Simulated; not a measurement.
# W9 slab, W18O slab, W9O slab: relaxing the atoms, part 2 of 2

Aim: for W9 slab, W18O slab, W9O slab, 3 runs in a chain (relaxing the atoms).

DFT r2SCAN, scalar-relativistic, plane waves, PAW. Earlier steps stand in the parts before.

### Step 3. Relaxing the atoms: W18O slab

The input, input.yaml:

```yaml
crystal:
  lattice:
    - [1.5825, 2.2379929625, 0.0]
    - [-3.165, 4.4759859249, 0.0]
    - [0.0, 0.0, 33.9039436996]
  atoms:
    - { symbol: W, position: [0.0, 0.0, 0.2359607505] }
    - { symbol: W, position: [0.0, 0.5, 0.2359607505] }
    - { symbol: W, position: [0.5, 0.25, 0.3019705629] }
    - { symbol: W, position: [0.5, 0.75, 0.3019705629] }
    - { symbol: W, position: [0.0, 0.0, 0.3679803752] }
    - { symbol: W, position: [0.0, 0.5, 0.3679803752] }
    - { symbol: W, position: [0.5, 0.25, 0.4339901876] }
    - { symbol: W, position: [0.5, 0.75, 0.4339901876] }
    - { symbol: W, position: [0.0, 0.0, 0.5] }
    - { symbol: W, position: [0.0, 0.5, 0.5] }
    - { symbol: W, position: [0.5, 0.25, 0.5660098124] }
    - { symbol: W, position: [0.5, 0.75, 0.5660098124] }
    - { symbol: W, position: [0.0, 0.0, 0.6320196248] }
    - { symbol: W, position: [0.0, 0.5, 0.6320196248] }
    - { symbol: W, position: [0.5, 0.25, 0.6980294371] }
    - { symbol: W, position: [0.5, 0.75, 0.6980294371] }
    - { symbol: W, position: [0.0, 0.0, 0.7640392495] }
    - { symbol: W, position: [0.0, 0.5, 0.7640392495] }
    - { symbol: O, position: [0.6767766953, -0.1616116524, 0.7979586074] }
scf:
  occupations: { method: gaussian, width: 0.1 }
output:
  forces: true
  stress: false
hamiltonian:
  xc: r2scan
efield:
  axis: 3
  dipole_correction: true
kpoints:
  mp_grid: { grid: [16, 8, 1] }
relax:
  f_tol: 0.005
```

Launch:

```
$ dft run input.yaml --threads 8 --pin off --max-ram 20480MiB --backend cpu --events-out ev --progress --plain --runs-dir out
```

The log of the run:

```text
Warning: RAYON_NUM_THREADS=8 ignored (pool sized by the plan → 8); use --threads N
Engine: dft, x86_64-unknown-linux-gnu
Pseudopotentials: kind: paw
Pseudopotential: W, paw, valence charge 14, recommended cutoff 500 eV (meta_gga), W.paw
Pseudopotential: O, paw, valence charge 6, recommended cutoff 500 eV (meta_gga), O.paw
Functional definition: r2SCAN
  parameter k0 = 0.174
  parameter k1 = 0.065
  parameter a1 = 4.9479
  exchange = r2scan_x(k0 = k0, k1 = k1, a1 = a1)
  correlation = r2scan_c
Crystal: 19 atoms, lattice volume = 480.300 Å³
Basis set: ecut = 500 eV, 12043 PW (Γ), exchange–correlation on 80×160×1000 points (64 copies of the dense FFT grid, shifted against one another)
Bands: 155, of which v1, the nominal top of the filled ones, is band 129 counted from 1 (128 counted from 0)
Symmetry: 1 space group operations
Space group: P1 (ITA 1), of the structure as read, at distance tolerance 7.8e-5 Å
k-points: 66 of 128 (time reversal used)
Non-local potential: W, projectors of the file, l = 0: 3, l = 1: 2, l = 2: 2, l = 3: 1
Non-local potential: O, projectors of the file, l = 0: 2, l = 1: 2, l = 2: 1
PAW form: soft (Blöchl's): semilocal exchange-correlation on the pseudo side does not see the compensation charge
PAW frozen core: W, regenerated for the run's functional (the file was generated under x = pbe(κ = 0.804, μ = 0.2195149727645171), c = pbe(β = 0.06672455060314922))
PAW frozen core: O, regenerated for the run's functional (the file was generated under x = pbe(κ = 0.804, μ = 0.2195149727645171), c = pbe(β = 0.06672455060314922))
PAW one-centre angular grid: W, 590 points (default); XC on 160 Gauss nodes
PAW one-centre angular grid: O, 302 points (default); XC on 160 Gauss nodes
Initial density: superposition of atomic densities (neutral atoms: chi_scale 0, normalization atom), corrected by the library's trained network
Initial wavefunctions: pseudopotential atomic-orbital guess
Functional: x = r2scan, c = r2scan; τ floored in thin density (d = 2e-4 eV/Å³)
SCF iter   1: F=—  HF=-187714.843116 eV  |F-HF|=—  |Δ(HF+E_count)|=         —  Δρ=7.99e-3  dr2=6.40e0  dr2_τ=1.01e0  ethr=1.77e-3  p=-0.017 e·Å  D=-6.30e-3 V/Å  ΔV_dip=0.21 eV  dr2_dipole=4.67e0  V_vac-E_F(+/−)=5.19/4.97 eV  ⟨swp⟩=8.7  Hψ=49626  notcnv=0
efield: sawtooth ramp at fractional position 0.9670 (placed from the atoms, in the widest stretch of the axis that holds none; the zero of the levels goes with the place), width 0.1000; the density the first Hamiltonian is built on has a dipole p = -0.017 e·Å; the dipole correction subtracts the counter field D = -6.30e-3 V/Å, which shifts the + side's vacuum level by +0.21 eV against the − side's; the planar-averaged density in the ramp window peaks in size at 7.2e-5 e/Å³
preconditioner: auto → LDOS  [metal: Δε(μ)=0.016 eV  Ē_g=5.738 eV  σ=0.100 eV  W_gap=0.09  n_scr=110 (ndim 8)  ℏωp=18.1 eV  f_vac=0.358  D(μ)=8.17/eV (n_scr^D=44)  β→1.0]
SCF iter   2: F=—  HF=-187715.105449 eV  |F-HF|=—  |Δ(HF+E_count)|=   2.62e-1  Δρ=2.69e-3  dr2=1.65e-1  dr2_τ=2.28e-2  ethr=1.77e-3  p=0.008 e·Å  D=2.91e-3 V/Å  ΔV_dip=-0.10 eV  dr2_dipole=1.42e-2  V_vac-E_F(+/−)=4.85/4.95 eV  ⟨swp⟩=2.0  Hψ=12204  notcnv=0  defer=712
SCF iter   3: F=—  HF=-187715.108030 eV  |F-HF|=—  |Δ(HF+E_count)|=   2.58e-3  Δρ=9.93e-4  dr2=1.98e-2  dr2_τ=2.06e-3  ethr=6.39e-5  p=-0.001 e·Å  D=-4.32e-4 V/Å  ΔV_dip=0.01 eV  dr2_dipole=7.53e-3  V_vac-E_F(+/−)=4.98/4.97 eV  ⟨swp⟩=2.4  Hψ=13277  notcnv=0  defer=1074
SCF iter   4: F=—  HF=-187715.107722 eV  |F-HF|=—  |Δ(HF+E_count)|=   3.08e-4  Δρ=3.16e-4  dr2=1.10e-3  dr2_τ=1.69e-4  ethr=7.66e-6  p=0.002 e·Å  D=6.52e-4 V/Å  ΔV_dip=-0.02 eV  dr2_dipole=2.14e-4  V_vac-E_F(+/−)=4.95/4.98 eV  ⟨swp⟩=3.1  Hψ=16904  notcnv=0  defer=1074
SCF iter   5: F=—  HF=-187715.107811 eV  |F-HF|=—  |Δ(HF+E_count)|=   8.83e-5  Δρ=8.99e-5  dr2=7.45e-5  dr2_τ=8.54e-6  ethr=4.27e-7  p=0.002 e·Å  D=7.55e-4 V/Å  ΔV_dip=-0.03 eV  dr2_dipole=4.67e-7  V_vac-E_F(+/−)=4.95/4.98 eV  ⟨swp⟩=2.7  Hψ=15697  notcnv=0  defer=1074
SCF iter   6: F=—  HF=-187715.106743 eV  |F-HF|=—  |Δ(HF+E_count)|=   1.07e-3  Δρ=3.11e-5  dr2=1.37e-5  dr2_τ=1.15e-6  ethr=2.89e-8  p=0.002 e·Å  D=8.52e-4 V/Å  ΔV_dip=-0.03 eV  dr2_dipole=1.68e-7  V_vac-E_F(+/−)=4.95/4.98 eV  ⟨swp⟩=3.3  Hψ=20517  notcnv=0  defer=986
SCF iter   7: F=—  HF=-187715.106745 eV  |F-HF|=—  |Δ(HF+E_count)|=   1.19e-6  Δρ=1.10e-5  dr2=1.55e-6  dr2_τ=8.52e-8  ethr=5.31e-9  p=0.002 e·Å  D=8.92e-4 V/Å  ΔV_dip=-0.03 eV  dr2_dipole=1.92e-7  V_vac-E_F(+/−)=4.95/4.98 eV  ⟨swp⟩=2.5  Hψ=16077  notcnv=0  defer=986
SCF iter   8: F=-187715.106745 eV  HF=-187715.106745 eV  |F-HF|=1.76e-7  |Δ(HF+E_count)|=   4.25e-7  Δρ=4.47e-6  dr2=3.06e-7  dr2_τ=1.49e-8  ethr=2.42e-10  p=0.002 e·Å  D=9.07e-4 V/Å  ΔV_dip=-0.03 eV  dr2_dipole=6.05e-8  V_vac-E_F(+/−)=4.95/4.98 eV  ⟨swp⟩=5.9  Hψ=36690  notcnv=0
WARN: efield: at this solve's end the planar-averaged density reaches 2.14e-5 e/Å³ inside the ramp window [0.9375, 0.0965] (bound 1e-5 e/Å³); by the running means of the window's planes the mean density over a ramp is at most 2.08e-5 e/Å³, which is held to the bound (the quickstart, § The vacuum guard, A window that rings); the window's nearer edge stands 4.73 Å from this solve's nearest atom along the axis. Its work functions, free energy, forces, stress, dipole, levels and responses can be off, and this figure does not tell by how much. A short vacuum, a low `basis.ecutwfc` or `basis.ecutrho_ratio` and negative occupations (`scf.occupations.method`) can put density there. See the manual's quickstart, § The vacuum guard
SCF 1 converged in 8 iterations: F = -187715.106745 eV  dr2 = 3.06e-7
relax step   1: F+E_penalty+E_count = -187715.10674478 eV  Δ(F+E_penalty+E_count) = +0.000e0 eV  max|allowed force component| = 3.378e0 eV/Å  Δτ_max = 0.0000 Å  (8 SCF iters, dr2 threshold 6.25e-7 eV, accepted)
[... from here on, the SCF cycles and remarks between the steps are left out ...]
relax step   2: F+E_penalty+E_count = -187715.12079331 eV  Δ(F+E_penalty+E_count) = -1.405e-2 eV  max|allowed force component| = 1.875e0 eV/Å  Δτ_max = 0.1947 Å  (7 SCF iters, dr2 threshold 1.00e-4 eV, accepted)
relax step   3: F+E_penalty+E_count = -187715.50184173 eV  Δ(F+E_penalty+E_count) = -3.810e-1 eV  max|allowed force component| = 6.438e-1 eV/Å  Δτ_max = 0.1032 Å  (6 SCF iters, dr2 threshold 1.00e-4 eV, accepted)
relax step   4: F+E_penalty+E_count = -187715.55411771 eV  Δ(F+E_penalty+E_count) = -5.228e-2 eV  max|allowed force component| = 1.959e-1 eV/Å  Δτ_max = 0.0495 Å  (6 SCF iters, dr2 threshold 4.88e-5 eV, accepted)
relax step   5: F+E_penalty+E_count = -187715.55905478 eV  Δ(F+E_penalty+E_count) = -4.937e-3 eV  max|allowed force component| = 5.884e-2 eV/Å  Δτ_max = 0.0251 Å  (5 SCF iters, dr2 threshold 3.56e-6 eV, accepted)
relax step   6: F+E_penalty+E_count = -187715.55829796 eV  Δ(F+E_penalty+E_count) = +7.568e-4 eV  max|allowed force component| = 6.761e-2 eV/Å  Δτ_max = 0.0081 Å  (6 SCF iters, dr2 threshold 3.12e-7 eV, rejected (line search))
relax step   7: F+E_penalty+E_count = -187715.55953942 eV  Δ(F+E_penalty+E_count) = -4.846e-4 eV  max|allowed force component| = 1.327e-2 eV/Å  Δτ_max = 0.0038 Å  (6 SCF iters, dr2 threshold 1.00e-7 eV, accepted)
relax step   8: F+E_penalty+E_count = -187715.55955638 eV  Δ(F+E_penalty+E_count) = -1.696e-5 eV  max|allowed force component| = 5.202e-3 eV/Å  Δτ_max = 0.0017 Å  (5 SCF iters, accepted)
relax step   9: F+E_penalty+E_count = -187715.55955986 eV  Δ(F+E_penalty+E_count) = -3.479e-6 eV  max|allowed force component| = 1.506e-3 eV/Å  Δτ_max = 0.0007 Å  (4 SCF iters, accepted)
iter 1 solved again at ethr=2.69e-12 eV; its pass at ethr=3.10e-3 eV (dr2=6.94e-9 eV) is discarded
SCF iter   1: F=—  HF=-187715.559560 eV  |F-HF|=—  |Δ(HF+E_count)|=         —  Δρ=1.35e-6  dr2=6.66e-9  dr2_τ=1.55e-9  ethr=2.69e-12  p=-0.014 e·Å  D=-5.28e-3 V/Å  ΔV_dip=0.18 eV  dr2_dipole=2.53e-10  V_vac-E_F(+/−)=5.05/4.87 eV  ⟨swp⟩=2.1  Hψ=37990  notcnv=0  defer=955
efield: sawtooth ramp at fractional position 0.9670 (kept from the solve that this one continues, or follows in the run), width 0.1000; the density the first Hamiltonian is built on has a dipole p = -0.014 e·Å; the dipole correction subtracts the counter field D = -5.28e-3 V/Å, which shifts the + side's vacuum level by +0.18 eV against the − side's; the planar-averaged density in the ramp window peaks in size at 1.8e-5 e/Å³
preconditioner: auto → LDOS  [metal: Δε(μ)=0.004 eV  Ē_g=5.761 eV  σ=0.100 eV  W_gap=0.02  n_scr=110 (ndim 8)  ℏωp=18.1 eV  f_vac=0.359  D(μ)=10.02/eV (n_scr^D=54)  β→1.0]
SCF iter   2: F=-187715.559560 eV  HF=-187715.559560 eV  |F-HF|=2.91e-9  |Δ(HF+E_count)|=   6.40e-9  Δρ=6.01e-7  dr2=5.09e-9  dr2_τ=2.12e-10  ethr=2.58e-12  p=-0.014 e·Å  D=-5.28e-3 V/Å  ΔV_dip=0.18 eV  dr2_dipole=2.01e-11  V_vac-E_F(+/−)=5.05/4.87 eV  ⟨swp⟩=5.0  Hψ=33593  notcnv=0
WARN: efield: at this solve's end the planar-averaged density reaches 1.78e-5 e/Å³ inside the ramp window [0.9375, 0.0965] (bound 1e-5 e/Å³); the window's nearer edge stands 4.73 Å from this solve's nearest atom along the axis. Its work functions, free energy, forces, stress, dipole, levels and responses can be off, and this figure does not tell by how much. A short vacuum, a low `basis.ecutwfc` or `basis.ecutrho_ratio` and negative occupations (`scf.occupations.method`) can put density there. See the manual's quickstart, § The vacuum guard
SCF 10 converged in 2 iterations: F = -187715.559560 eV  dr2 = 5.09e-9
SCF converged after 2 iterations
Free energy (F): -187715.559560 eV
Harris-Foulkes:  -187715.559560 eV  (|F-HF|=2.91e-9)
Internal energy: -187715.509439 eV  (E = F + TS)
E sigma→0 (E₀):  -187715.534499 eV
Entropy (-TS):   -0.050121 eV (-2.638 meV/atom)
Fermi energy:    11.598033 eV
Dipole field:    D = -0.005281 V/Å  (p = -0.014018 e·Å, saw-weighted, corrected)
Work function:   Φ+ = 5.0482 eV   Φ− = 4.8691 eV
Levels:          The Fermi level and band energies are counted from a zero that moves with the ramp; work functions are not
Vacuum region:   at the solve's end the planar-averaged density reaches 1.78e-5 e/Å³ inside the ramp window [0.9375, 0.0965] (bound 1e-5 e/Å³)
--- Per-component energies (eV) ---
  E_band       = -4463.053039
  E_kinetic    = 8282.567544
  E_local      = -386284.747704  (includes V_loc(G=0)·N_el)
  E_nonlocal   = 69.695264
  E_hartree    = 190216.515901
  E_xc         = -4551.715220
  E_vxc        = -4777.796469  (∫ρ·V_xc dr)
  E_paw        = -154836.556561  (= ΣΔE_a)
  E_vpaw       = -2433.720474  (= ΣTr[D̂ρ^β])
  E_aug_tail   = 0.000091  (compensation charges beyond the density's cutoff)
  E_vtau       = 248.378041  (kinetic-family band-sum trace: ∫τ·v_τ [+ j·A + Jᵃ·Aᵃ] dr)
  E_efield     = 0.000037  (sawtooth field / dipole correction)
  E_vefield    = -0.463474  (∫n·V_field dr)
  E_ewald      = 159399.346227
  E_core_change = -10.615019  (= ΣΔE_core)
  E_smearing   = -0.050121  (= −TS)
  E_closure    = -0.000000  (closes the sum)
  Σ components = -187715.559560   (vs F -187715.559560, Δ=0.00e0)
--- Forces (eV/Å), atoms counted from 1 ---
  atom   1  W     -0.00001066     0.00005240     0.00008638
  atom   2  W     -0.00005157    -0.00004659     0.00008552
  atom   3  W      0.00016800     0.00012136    -0.00007246
  atom   4  W     -0.00018790    -0.00014355    -0.00011538
  atom   5  W      0.00003750     0.00000771     0.00004059
  atom   6  W     -0.00010491     0.00000215     0.00001749
  atom   7  W      0.00010094     0.00001123    -0.00000826
  atom   8  W     -0.00013481    -0.00006296    -0.00007583
  atom   9  W     -0.00006025    -0.00002256     0.00011736
  atom  10  W      0.00008823     0.00014725    -0.00016322
  atom  11  W     -0.00040263    -0.00032892    -0.00005500
  atom  12  W      0.00007522     0.00026729     0.00006879
  atom  13  W      0.00038758     0.00022641    -0.00028342
  atom  14  W     -0.00021090     0.00004110     0.00052566
  atom  15  W      0.00074297     0.00016658     0.00025797
  atom  16  W     -0.00150096    -0.00069857     0.00022748
  atom  17  W      0.00027218    -0.00020842    -0.00051088
  atom  18  W      0.00027602     0.00032546     0.00039681
  atom  19  O      0.00051091     0.00013519    -0.00052976
  max |Σ_I F_I| component: 9.85e-6 eV/Å
--- Relaxed structure (9 steps of the walk, 8 accepted, 0 SCFs on fresh bases) ---
  F+E_penalty+E_count = -187715.55955986 eV   max|allowed force component| = 1.506e-3 eV/Å
  atoms:
    - { symbol: W, position: [0.0035711907248197057, 0.002484713450816998, 0.2375488065467613] }
    - { symbol: W, position: [0.0034934124251689846, 0.5025309555921458, 0.23753056585279672] }
    - { symbol: W, position: [0.5035009885212177, 0.2524868916410043, 0.30124961620172935] }
    - { symbol: W, position: [0.5033546204135979, 0.7524415254573764, 0.3012322248662409] }
    - { symbol: W, position: [0.003187771624301841, 0.002289352768722094, 0.3676226711829036] }
    - { symbol: W, position: [0.00336917994885777, 0.5024487497987304, 0.3676409670424011] }
    - { symbol: W, position: [0.5030053833715183, 0.25234965600461373, 0.4336544078228813] }
    - { symbol: W, position: [0.5032735115409082, 0.752480975710407, 0.4337319648718164] }
    - { symbol: W, position: [0.0037934159741379704, 0.002645641386986355, 0.49983243001728717] }
    - { symbol: W, position: [0.002606345514828967, 0.5020864211720287, 0.49975795179131466] }
    - { symbol: W, position: [0.5032884981766689, 0.25295515314693584, 0.5660675325487659] }
    - { symbol: W, position: [0.5020778262735321, 0.7522635748063236, 0.5657875798848706] }
    - { symbol: W, position: [-0.0009143775088008678, 0.001677798608596002, 0.6319470336216784] }
    - { symbol: W, position: [0.005615407954341012, 0.5030540497101217, 0.6320637413136079] }
    - { symbol: W, position: [0.4971895743351643, 0.25021983879723075, 0.6977813522089706] }
    - { symbol: W, position: [0.49791820834088296, 0.7522399017528115, 0.6990619148385309] }
    - { symbol: W, position: [0.013848907696098662, 0.004858301237295326, 0.7645720445739435] }
    - { symbol: W, position: [-0.02849426152959339, 0.49081563668393335, 0.7627945670367946] }
    - { symbol: O, position: [0.6530910915023498, -0.19394079012607937, 0.798081235176706] }
```

Run time: 5.2 min. Hardware: 8 threads of AMD EPYC 9R45 (Zen 5), shared host; peak memory 7 GiB.

Relaxation path:

| step | E - E(step 1) (eV/cell) | largest force component (eV/Å) |
| --- | --- | --- |
| 1 | 0.0000 | 3.3781 |
| 2 | -0.0140 | 1.8753 |
| 3 | -0.3951 | 0.6438 |
| 4 | -0.4474 | 0.1959 |
| 5 | -0.4523 | 0.0588 |
| 6 | -0.4516 | 0.0676 |
| 7 | -0.4528 | 0.0133 |
| 8 | -0.4528 | 0.0052 |
| 9 | -0.4528 | 0.0015 |

Step 1 is the start. Step 6 was tried and not accepted.

### Step 4. Relaxing the atoms: W9O slab

The input, input.yaml:

```yaml
crystal:
  lattice:
    - [1.5825, 2.2379929625, 0.0]
    - [-1.5825, 2.2379929625, 0.0]
    - [0.0, 0.0, 33.9039436996]
  atoms:
    - { symbol: W, position: [0.0, 0.0, 0.2359607505] }
    - { symbol: W, position: [0.5, 0.5, 0.3019705629] }
    - { symbol: W, position: [0.0, 0.0, 0.3679803752] }
    - { symbol: W, position: [0.5, 0.5, 0.4339901876] }
    - { symbol: W, position: [0.0, 0.0, 0.5] }
    - { symbol: W, position: [0.5, 0.5, 0.5660098124] }
    - { symbol: W, position: [0.0, 0.0, 0.6320196248] }
    - { symbol: W, position: [0.5, 0.5, 0.6980294371] }
    - { symbol: W, position: [0.0, 0.0, 0.7640392495] }
    - { symbol: O, position: [0.6767766953, -0.3232233047, 0.7979586074] }
scf:
  occupations: { method: gaussian, width: 0.1 }
output:
  forces: true
  stress: false
hamiltonian:
  xc: r2scan
efield:
  axis: 3
  dipole_correction: true
kpoints:
  mp_grid: { grid: [16, 16, 1] }
relax:
  f_tol: 0.005
```

Launch:

```
$ dft run input.yaml --threads 8 --pin off --max-ram 20480MiB --backend cpu --events-out ev --progress --plain --runs-dir out
```

The log of the run, shortened:

```text
Warning: RAYON_NUM_THREADS=8 ignored (pool sized by the plan → 8); use --threads N
[...]
Pseudopotentials: kind: paw
Pseudopotential: W, paw, valence charge 14, recommended cutoff 500 eV (meta_gga), W.paw
Pseudopotential: O, paw, valence charge 6, recommended cutoff 500 eV (meta_gga), O.paw
Functional definition: r2SCAN
[...]
Crystal: 10 atoms, lattice volume = 240.150 Å³
Basis set: ecut = 500 eV, 5967 PW (Γ), exchange–correlation on 80×80×1000 points (64 copies of the dense FFT grid, shifted against one another)
Bands: 80, of which v1, the nominal top of the filled ones, is band 66 counted from 1 (65 counted from 0)
Symmetry: 2 space group operations
Space group: Cm (ITA 8), of the structure as read, at distance tolerance 6.2e-5 Å
k-points: 73 of 256 (time reversal used)
[...]
SCF iter   1: F=—  HF=-94142.277623 eV  |F-HF|=—  |Δ(HF+E_count)|=         —  Δρ=8.70e-3  dr2=4.85e0  dr2_τ=5.65e-1  ethr=1.77e-3  p=-0.056 e·Å  D=-4.25e-2 V/Å  ΔV_dip=1.44 eV  dr2_dipole=3.99e0  V_vac-E_F(+/−)=6.40/4.95 eV  ⟨swp⟩=8.8  Hψ=28525  notcnv=0  defer=2
[...]
WARN: efield: at this solve's end the planar-averaged density reaches 2.21e-5 e/Å³ inside the ramp window [0.9375, 0.0965] (bound 1e-5 e/Å³); by the running means of the window's planes the mean density over a ramp is at most 2.06e-5 e/Å³, which is held to the bound (the quickstart, § The [...]
  atom   8  W      0.00000000    -0.00075906     0.00092325
[...]
--- Band table (eV; the first three rows and the last of 73) ---
[...]
--- Relaxed structure (7 steps of the walk, 6 accepted, 0 SCFs on fresh bases) ---
  F+E_penalty+E_count = -94142.68456504 eV   max|allowed force component| = 1.400e-3 eV/Å
  atoms:
    - { symbol: W, position: [0.009875661003933023, 0.009875661003933023, 0.23720276545735725] }
    - { symbol: W, position: [0.50974481865583, 0.50974481865583, 0.30096606223590877] }
    - { symbol: W, position: [0.009472020031668589, 0.009472020031668589, 0.36732566405685496] }
    - { symbol: W, position: [0.5093892207662786, 0.5093892207662786, 0.4334107485714611] }
    - { symbol: W, position: [0.009366049396575917, 0.009366049396575917, 0.49956292231673993] }
    - { symbol: W, position: [0.5092231155963871, 0.5092231155963871, 0.5657447934074269] }
    - { symbol: W, position: [0.007718977751300384, 0.007718977751300384, 0.6316259576962885] }
    - { symbol: W, position: [0.5012836890191594, 0.5012836890191594, 0.6983545814202702] }
    - { symbol: W, position: [-0.015100369088437496, -0.015100369088437496, 0.7643737133388631] }
    - { symbol: O, position: [0.6258035121673042, -0.37419648783269577, 0.7993913988988293] }
```

Wall time 76 s (8 threads of AMD EPYC 9R45 (Zen 5), shared host); peak memory 2.3 GiB.

Step by step:

```
step  energy from step 1 (eV/cell)  largest force component (eV/Å)
   1                        0.0000                          2.6422
   2                        0.0141                          1.7734
   3                       -0.2166                          1.0166
   4                       -0.2624                          0.3206
   5                       -0.2685                          0.0583
   6                       -0.2690                          0.0130
   7                       -0.2690                          0.0014
```

Step 1 is the start. Step 2 was tried and not accepted.

### Step 5. Summary of results

This closing draws on all 2 parts.

| step | system | k mesh | energy (eV) | gap on the mesh (eV) | time |
| --- | --- | --- | --- | --- | --- |
| 2 | W9 slab | 16×16×1 | -93572.573 | 0.00 | 1.7 min |
| 3 | W18O slab | 16×8×1 | -187715.534 | n/a | 5.2 min |
| 4 | W9O slab | 16×16×1 | -94142.674 | 0.00 | 76 s |

Totals of different systems or levels have different zeros; only balanced differences at one level mean anything.

**Reading.** Spin-orbit coupling is left out for W. Spin polarisation is off in the runs that give these values; a magnetic solution could lie lower.
